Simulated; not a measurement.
**Is this CaSi structure a true minimum?**

The cell was reached from a generator's guess, though it ends in a space group that the part of the Crystallography Open Database at hand lists for this formula.

Method: DFT PBE, scalar-relativistic, plane waves, PAW. Settings: cutoff 420 eV, Γ-centred mesh 8×8×10 on the computed 4-atom cell, Gaussian smearing of 0.10 eV; no spin polarisation.

The cell below (4 atoms, space group Cmcm (No. 63)) is relaxed within its symmetry.

```
CELL_PARAMETERS angstrom
2.27012 -5.37264 0.00000
2.27012 5.37264 0.00000
0.00000 0.00000 3.89834
ATOMIC_POSITIONS crystal
Ca 0.63911 0.36089 0.75000
Ca 0.36089 0.63911 0.25000
Si 0.93088 0.06912 0.75000
Si 0.06912 0.93088 0.25000
```

For the test a repeat of it with 8 atoms (edges 3.90, 5.83, 8.67 Å) was strained at random (σ = 1.5 % a component), the atoms were moved at random (σ = 0.05 Å), and all was relaxed again on a coarse 6×4×4 mesh (in the run’s order of axes) with 0.20 eV smearing, with no symmetry imposed.

Q: What happens?

A: It returns, within 1 meV/atom of the unmoved cell on that mesh and with the same symmetry when read at 0.1 Å. No instability shows in this cell; modes of other wave vectors, which need another repeat, aren't tested.

Wall-clock times, where recorded: PBE single point (8 atoms), 18 s; PBE cell relaxation (2 runs, 4 to 8 atoms), 47 s to 3.1 min each. They ran on one thread of Arm Neoverse V1. The times give a sense of scale, and aren't a controlled comparison. The hosts were shared, so the times are rough. The program was a development build.
